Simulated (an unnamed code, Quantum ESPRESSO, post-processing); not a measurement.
# Sc(0001), 4 layers, one monolayer of S on fcc sites: capacitance across a vacuum gap, part 4 of 7

How does the Fermi level of Sc(0001), 4 layers, one monolayer of S on fcc sites move as charge is added against a counter-electrode?

Quantum ESPRESSO 7.5; plane-wave DFT, PBE, GBRV ultrasoft pseudopotentials; geometry by the unnamed code with PAW datasets.

So far. Step 5 (Ground state): The electrode's potential over the Fermi level goes from 4.205 to 5.621 eV, the far face's from 3.559 to 3.562 eV. Step 6 (Self-consistent run: charge 0.0142 e): The electrode's potential over the Fermi level goes from 5.621 to 7.043 eV, the far face's from 3.562 to 3.562 eV.

**7. Self-consistent run: charge 0.0285 e**

Input file q4.in:

```
&control
  prefix = 'q4'
  outdir = './out'
  pseudo_dir = './pseudo'
  calculation = 'scf'
  tprnfor = .true.
/
&system
  ibrav = 0
  nat = 5
  ntyp = 2
  ecutwfc = 40
  ecutrho = 200
  occupations = 'smearing'
  smearing = 'mv'
  degauss = 0.02
  assume_isolated = 'esm'
  esm_bc = 'bc3'
  tot_charge = 0.0285
/
&electrons
  conv_thr = 1e-08
  mixing_beta = 0.4
  electron_maxstep = 120
  mixing_mode = 'local-TF'
  startingpot = 'file'
/
ATOMIC_SPECIES
  Sc  44.9559  sc_pbe_v1.uspp.F.UPF
  S   32.0600  s_pbe_v1.4.uspp.F.UPF
CELL_PARAMETERS angstrom
  3.30999999998470 0.00000000000000 0.00000000000000
  1.65499999999235 2.86654408651325 0.00000000000000
  0.00000000000000 0.00000000000000 25.91421000000000
ATOMIC_POSITIONS crystal
  Sc  0.666666666667 0.666666666667 -0.108545454151
  Sc  -0.000000000000 -0.000000000000 -0.006745322151
  Sc  0.666666666667 0.666666666667 0.093603452151
  Sc  -0.000000000000 -0.000000000000 0.207985198298
  S   0.333333333333 0.333333333333 0.263773030064
K_POINTS automatic
  12 12 1 0 0 0
```

Command:

```console
cp -r out/q3.save out/q4.save
OMP_NUM_THREADS=1 mpirun -n 4 pw.x -nk 4 -in q4.in > q4.out
```

What it wrote:

```text
[banner, memory and clock lines left out]
Program PWSCF v.7.5 starts
[...]
Message from routine setup:
[...]
number of electrons       =        49.97
     number of Kohn-Sham states=           30
     kinetic-energy cutoff     =      40.0000  Ry
     charge density cutoff     =     200.0000  Ry
[...]
number of k points=    19  Marzari-Vanderbilt smearing, width (Ry)=  0.0200
[...]
Dense  grid:    79151 G-vectors     FFT dimensions: (  30,  30, 225)
[...]
The initial density is read from file :
[...]
negative rho (up, down):  9.227E-04 0.000E+00
     Starting wfcs are   56 randomized atomic wfcs
[...]
negative rho (up, down):  2.833E-03 0.000E+00
[...]
estimated scf accuracy    <       2.99709096 Ry
[...]
negative rho (up, down):  2.095E-03 0.000E+00
[...]
estimated scf accuracy    <       0.31585481 Ry
[...]
negative rho (up, down):  1.672E-03 0.000E+00
[...]
estimated scf accuracy    <       0.06341323 Ry
[...]
negative rho (up, down):  1.525E-03 0.000E+00
[...]
estimated scf accuracy    <       0.01359299 Ry
[...]
negative rho (up, down):  7.152E-04 0.000E+00
[...]
estimated scf accuracy    <       0.01338826 Ry
[...]
negative rho (up, down):  2.287E-04 0.000E+00
[...]
estimated scf accuracy    <       0.02392039 Ry
[...]
negative rho (up, down):  5.691E-04 0.000E+00
[...]
estimated scf accuracy    <       0.06332737 Ry
[...]
negative rho (up, down):  5.946E-04 0.000E+00
[...]
estimated scf accuracy    <       0.01101215 Ry
[...]
negative rho (up, down):  8.412E-04 0.000E+00
[...]
estimated scf accuracy    <       0.00981276 Ry
[...]
negative rho (up, down):  6.384E-04 0.000E+00
[...]
estimated scf accuracy    <       0.00628333 Ry
[...]
negative rho (up, down):  4.883E-04 0.000E+00
[...]
estimated scf accuracy    <       0.01177685 Ry
[...]
negative rho (up, down):  3.511E-04 0.000E+00
[...]
estimated scf accuracy    <       0.00980200 Ry
[...]
negative rho (up, down):  3.521E-04 0.000E+00
[...]
estimated scf accuracy    <       0.00766914 Ry
[...]
negative rho (up, down):  3.967E-04 0.000E+00
[...]
estimated scf accuracy    <       0.00849891 Ry
[...]
negative rho (up, down):  1.219E-04 0.000E+00
[...]
estimated scf accuracy    <       0.00985744 Ry
[...]
negative rho (up, down):  2.065E-04 0.000E+00
[...]
estimated scf accuracy    <       0.00311088 Ry
[...]
negative rho (up, down):  2.226E-04 0.000E+00
[...]
estimated scf accuracy    <       0.00515454 Ry
[...]
negative rho (up, down):  1.604E-04 0.000E+00
[...]
estimated scf accuracy    <       0.00457654 Ry
[...]
negative rho (up, down):  1.444E-04 0.000E+00
[...]
estimated scf accuracy    <       0.00091930 Ry
[...]
negative rho (up, down):  2.190E-04 0.000E+00
[...]
estimated scf accuracy    <       0.00014435 Ry
[...]
negative rho (up, down):  2.110E-04 0.000E+00
[...]
estimated scf accuracy    <       0.00031627 Ry
[...]
negative rho (up, down):  3.290E-04 0.000E+00
[...]
estimated scf accuracy    <       0.00004329 Ry
[...]
negative rho (up, down):  3.926E-04 0.000E+00
[...]
estimated scf accuracy    <       0.00090224 Ry
[...]
negative rho (up, down):  4.418E-04 0.000E+00
[...]
estimated scf accuracy    <       0.00066134 Ry
[...]
negative rho (up, down):  4.059E-04 0.000E+00
[...]
estimated scf accuracy    <       0.00011200 Ry
[...]
negative rho (up, down):  5.085E-04 0.000E+00
[...]
estimated scf accuracy    <       0.00000681 Ry
[...]
negative rho (up, down):  6.771E-04 0.000E+00
[...]
estimated scf accuracy    <       0.00003298 Ry
[...]
negative rho (up, down):  7.584E-04 0.000E+00
[...]
estimated scf accuracy    <       0.00008875 Ry
[...]
negative rho (up, down):  7.889E-04 0.000E+00
[...]
estimated scf accuracy    <       0.00007265 Ry
[...]
negative rho (up, down):  8.017E-04 0.000E+00
[...]
estimated scf accuracy    <       0.00001105 Ry
[...]
negative rho (up, down):  8.915E-04 0.000E+00
[...]
estimated scf accuracy    <       0.00000546 Ry
[...]
negative rho (up, down):  8.939E-04 0.000E+00
[...]
estimated scf accuracy    <       0.00000507 Ry
[...]
negative rho (up, down):  8.957E-04 0.000E+00
[...]
estimated scf accuracy    <       0.00000227 Ry
[...]
negative rho (up, down):  8.985E-04 0.000E+00
[...]
estimated scf accuracy    <       0.00000033 Ry
[...]
negative rho (up, down):  8.991E-04 0.000E+00
[...]
estimated scf accuracy    <       0.00000008 Ry
[...]
negative rho (up, down):  9.192E-04 0.000E+00
[...]
estimated scf accuracy    <       0.00000039 Ry
[...]
negative rho (up, down):  9.281E-04 0.000E+00
[...]
estimated scf accuracy    <       0.00000006 Ry
[...]
negative rho (up, down):  9.415E-04 0.000E+00
[...]
estimated scf accuracy    <       0.00000009 Ry
[...]
negative rho (up, down):  9.387E-04 0.000E+00
[...]
estimated scf accuracy    <       0.00000006 Ry
[...]
negative rho (up, down):  9.344E-04 0.000E+00
[...]
estimated scf accuracy    <       0.00000008 Ry
[...]
negative rho (up, down):  9.320E-04 0.000E+00
[...]
estimated scf accuracy    <       0.00000006 Ry
[...]
negative rho (up, down):  9.321E-04 0.000E+00
[...]
estimated scf accuracy    <       0.00000007 Ry
[...]
negative rho (up, down):  9.382E-04 0.000E+00
[...]
estimated scf accuracy    <       0.00000007 Ry
[...]
negative rho (up, down):  9.416E-04 0.000E+00
[...]
estimated scf accuracy    <       0.00000006 Ry
[...]
negative rho (up, down):  9.339E-04 0.000E+00
[...]
the Fermi energy is    -8.4797 ev
!    total energy              =    -401.46342979 Ry
     estimated scf accuracy    <          3.1E-09 Ry
     smearing contrib. (-TS)   =      -0.00151768 Ry
     internal energy E=F+TS    =    -401.46191211 Ry
[...]
one-electron contribution =  -32040.30649840 Ry
     hartree contribution      =   15998.67016702 Ry
     xc contribution           =     -61.75752401 Ry
     ewald contribution        =   15701.93194329 Ry
     convergence has been achieved in  45 iterations
     negative rho (up, down):  9.339E-04 0.000E+00
[...]
Total force =     0.016361     Total SCF correction =     0.000199
[...]
```

Read from the output:

```
Fermi energy                                                   : -8.480 eV
vacuum line at the lower end of the cell, over the Fermi level : 3.563 eV
slope of the potential above                                   : 0.5436 eV/Å
vacuum line at the upper end of the cell, over the Fermi level : 8.480 eV
```

The electrode's potential over the Fermi level goes from 7.043 to 8.480 eV, the far face's from 3.562 to 3.563 eV.

**8. Ground state: charge 0.0569 e**

q5.in is the input of step 7 with these lines changed:

```diff
@@ -1,3 +1,3 @@
 &control
-  prefix = 'q4'
+  prefix = 'q5'
   outdir = './out'
@@ -18,3 +18,3 @@
   esm_bc = 'bc3'
-  tot_charge = 0.0285
+  tot_charge = 0.0569
 /
```

Command:

```console
cp -r out/q4.save out/q5.save
OMP_NUM_THREADS=1 mpirun -n 4 pw.x -nk 4 -in q5.in > q5.out
```

What it wrote:

```text
[banner, memory and clock lines left out]
Program PWSCF v.7.5 starts
[...]
Message from routine setup:
[...]
number of electrons       =        49.94
     number of Kohn-Sham states=           30
     kinetic-energy cutoff     =      40.0000  Ry
     charge density cutoff     =     200.0000  Ry
[...]
number of k points=    19  Marzari-Vanderbilt smearing, width (Ry)=  0.0200
[...]
Dense  grid:    79151 G-vectors     FFT dimensions: (  30,  30, 225)
[...]
The initial density is read from file :
[...]
negative rho (up, down):  9.334E-04 0.000E+00
     Starting wfcs are   56 randomized atomic wfcs
[...]
negative rho (up, down):  5.670E-03 0.000E+00
[...]
estimated scf accuracy    <      19.83591125 Ry
[...]
negative rho (up, down):  3.809E-03 0.000E+00
[...]
estimated scf accuracy    <       1.32008158 Ry
[...]
negative rho (up, down):  3.464E-03 0.000E+00
[...]
estimated scf accuracy    <       0.23661669 Ry
[...]
negative rho (up, down):  3.288E-03 0.000E+00
[...]
estimated scf accuracy    <       0.10630773 Ry
[...]
negative rho (up, down):  1.849E-03 0.000E+00
[...]
estimated scf accuracy    <       0.08011028 Ry
[...]
negative rho (up, down):  1.871E-03 0.000E+00
[...]
estimated scf accuracy    <       0.07009488 Ry
[...]
negative rho (up, down):  1.546E-03 0.000E+00
[...]
estimated scf accuracy    <       0.04446426 Ry
[...]
negative rho (up, down):  2.916E-04 0.000E+00
[...]
estimated scf accuracy    <       0.01802915 Ry
[...]
negative rho (up, down):  1.909E-04 0.000E+00
[...]
estimated scf accuracy    <       0.05076068 Ry
[...]
negative rho (up, down):  1.834E-04 0.000E+00
[...]
estimated scf accuracy    <       0.03706923 Ry
[...]
negative rho (up, down):  7.184E-04 0.000E+00
[...]
estimated scf accuracy    <       0.12331131 Ry
[...]
negative rho (up, down):  7.714E-04 0.000E+00
[...]
estimated scf accuracy    <       0.12462022 Ry
[...]
negative rho (up, down):  1.213E-03 0.000E+00
[...]
estimated scf accuracy    <       0.09747156 Ry
[...]
negative rho (up, down):  1.024E-04 0.000E+00
[...]
estimated scf accuracy    <       0.47813829 Ry
[...]
negative rho (up, down):  1.092E-04 0.000E+00
[...]
estimated scf accuracy    <       0.00210772 Ry
[...]
negative rho (up, down):  4.883E-05 0.000E+00
[...]
estimated scf accuracy    <       0.00148732 Ry
[...]
negative rho (up, down):  8.535E-05 0.000E+00
[...]
estimated scf accuracy    <       0.01466122 Ry
[...]
negative rho (up, down):  1.439E-04 0.000E+00
[...]
estimated scf accuracy    <       0.00656192 Ry
[...]
negative rho (up, down):  1.277E-04 0.000E+00
[...]
estimated scf accuracy    <       0.00216655 Ry
[...]
negative rho (up, down):  1.055E-04 0.000E+00
[...]
estimated scf accuracy    <       0.00144556 Ry
[...]
negative rho (up, down):  1.137E-04 0.000E+00
[...]
estimated scf accuracy    <       0.00053187 Ry
[...]
negative rho (up, down):  1.473E-04 0.000E+00
[...]
estimated scf accuracy    <       0.00016207 Ry
[...]
negative rho (up, down):  1.465E-04 0.000E+00
[...]
estimated scf accuracy    <       0.00016827 Ry
[...]
negative rho (up, down):  1.481E-04 0.000E+00
[...]
estimated scf accuracy    <       0.00008665 Ry
[...]
negative rho (up, down):  1.369E-04 0.000E+00
[...]
estimated scf accuracy    <       0.00014523 Ry
[...]
negative rho (up, down):  1.431E-04 0.000E+00
[...]
estimated scf accuracy    <       0.00008175 Ry
[...]
negative rho (up, down):  3.568E-04 0.000E+00
[...]
estimated scf accuracy    <       0.00006889 Ry
[...]
negative rho (up, down):  2.810E-04 0.000E+00
[...]
estimated scf accuracy    <       0.00048021 Ry
[...]
negative rho (up, down):  2.803E-04 0.000E+00
[...]
estimated scf accuracy    <       0.00007606 Ry
[...]
negative rho (up, down):  2.985E-04 0.000E+00
[...]
estimated scf accuracy    <       0.00007208 Ry
[...]
negative rho (up, down):  5.671E-04 0.000E+00
[...]
estimated scf accuracy    <       0.00003528 Ry
[...]
negative rho (up, down):  6.639E-04 0.000E+00
[...]
estimated scf accuracy    <       0.00053825 Ry
[...]
negative rho (up, down):  7.738E-04 0.000E+00
[...]
estimated scf accuracy    <       0.00001464 Ry
[...]
negative rho (up, down):  9.196E-04 0.000E+00
[...]
estimated scf accuracy    <       0.00000179 Ry
[...]
negative rho (up, down):  8.899E-04 0.000E+00
[...]
estimated scf accuracy    <       0.00000199 Ry
[...]
negative rho (up, down):  8.958E-04 0.000E+00
[...]
estimated scf accuracy    <       0.00000026 Ry
[...]
negative rho (up, down):  9.063E-04 0.000E+00
[...]
estimated scf accuracy    <       0.00000058 Ry
[...]
negative rho (up, down):  9.316E-04 0.000E+00
[...]
estimated scf accuracy    <       0.00000023 Ry
[...]
negative rho (up, down):  9.426E-04 0.000E+00
[...]
estimated scf accuracy    <       0.00000042 Ry
[...]
negative rho (up, down):  9.418E-04 0.000E+00
[...]
estimated scf accuracy    <       0.00000019 Ry
[...]
negative rho (up, down):  9.443E-04 0.000E+00
[...]
estimated scf accuracy    <       0.00000033 Ry
[...]
negative rho (up, down):  9.447E-04 0.000E+00
[...]
estimated scf accuracy    <       0.00000020 Ry
[...]
negative rho (up, down):  9.518E-04 0.000E+00
[...]
the Fermi energy is   -11.3555 ev
!    total energy              =    -401.44272904 Ry
     estimated scf accuracy    <          6.1E-09 Ry
     smearing contrib. (-TS)   =      -0.00161437 Ry
     internal energy E=F+TS    =    -401.44111467 Ry
[...]
one-electron contribution =  -32029.83826862 Ry
     hartree contribution      =   15988.20636452 Ry
     xc contribution           =     -61.74115386 Ry
     ewald contribution        =   15701.93194329 Ry
     convergence has been achieved in  43 iterations
     negative rho (up, down):  9.518E-04 0.000E+00
[...]
Total force =     0.019050     Total SCF correction =     0.000310
[...]
```

Numbers from this step:

```
Fermi energy                                                   : -11.36 eV
vacuum line at the lower end of the cell, over the Fermi level : 3.564 eV
slope of the potential above                                   : 1.085 eV/Å
vacuum line at the upper end of the cell, over the Fermi level : 11.36 eV
```

The electrode's potential over the Fermi level goes from 8.480 to 11.357 eV, the far face's from 3.563 to 3.564 eV.

Gauss's law asks for a slope of 180.95 q/A = 1.085 eV/Å in the gap; the run gives 1.085.

Each curve counts from the Fermi level of its own run.

The potential energy (potential at -0.0285 e) oscillates, so the rows of the table below give means over windows of 2.6 Å about each position, cut where the curve ends. Its maxima inside the range that stand out by 2 % of the span (Å: eV): -1.5: 0.951, 1.1: 0.782, 3.9: 1.94, 6.1: -6.30, 8.6: 4.97. Its minima: -2.9: -12.7, -0.2: -12.3, 2.4: -12.7, 5.4: -12.8, 6.8: -12.2.

The runs together. Potential energy against z; means over each step:

| z (Å) | potential at -0.0285 e (eV) | potential at -0.0142 e (eV) | potential at 0 e (eV) | potential at 0.0142 e (eV) | potential at 0.0285 e (eV) | potential at 0.0569 e (eV) |
| --- | --- | --- | --- | --- | --- | --- |
| -11.60 | 3.57 | 3.56 | 3.56 | 3.56 | 3.56 | 3.56 |
| -9.00 | 3.56 | 3.56 | 3.56 | 3.56 | 3.56 | 3.56 |
| -6.40 | 3.49 | 3.48 | 3.49 | 3.49 | 3.49 | 3.49 |
| -3.80 | -3.48 | -3.49 | -3.49 | -3.49 | -3.48 | -3.48 |
| -1.20 | -4.99 | -4.99 | -4.99 | -4.99 | -4.99 | -4.99 |
| 1.40 | -5.26 | -5.26 | -5.26 | -5.26 | -5.26 | -5.26 |
| 4.00 | -3.33 | -3.33 | -3.33 | -3.33 | -3.34 | -3.33 |
| 6.60 | -7.16 | -7.12 | -7.07 | -7.02 | -6.97 | -6.87 |
| 9.20 | 4.62 | 5.02 | 5.43 | 5.85 | 6.27 | 7.13 |
| 11.80 | 3.47 | 4.55 | 5.62 | 6.70 | 7.80 | 9.99 |

**9. Potential against charge, and the capacitance**

Read from the output:

- mean capacitance (straight-line fit): 1.683 μF/cm²
- effective gap ε₀/C: 5.261 Å

The electrode's potential less the Fermi level by charge of the slab:

| charge of the slab (1e13 e/cm²) | electrode's potential less the Fermi level (eV) |
| --- | --- |
| -3.00 | 2.79 |
| -1.50 | 4.21 |
| 0.00 | 5.62 |
| 1.50 | 7.04 |
| 3.00 | 8.48 |
| 6.00 | 11.4 |

Table of differential capacitance by charge of the slab:

| charge of the slab (1e13 e/cm²) | differential capacitance (μF/cm²) |
| --- | --- |
| -2.25 | 1.71 |
| -0.75 | 1.69 |
| 0.75 | 1.69 |
| 2.25 | 1.68 |
| 4.50 | 1.67 |

[end of part 4 of 7]

[Logs are printed without paths, hosts, clocks, repeated set-up lines and the standing remarks that a program may print on its own settings, such as how far it seeks lower states.]

[Hosts, paths, dates, database ids (printed as entryN), source tags and the programs' standing remarks are cut or masked in the printed files.]

[Maps of the electrostatic potential energy from the unnamed code leave out the sawtooth potential of an applied field or a dipole correction, so their vacuum need not be flat; planar profiles and work functions include it.]
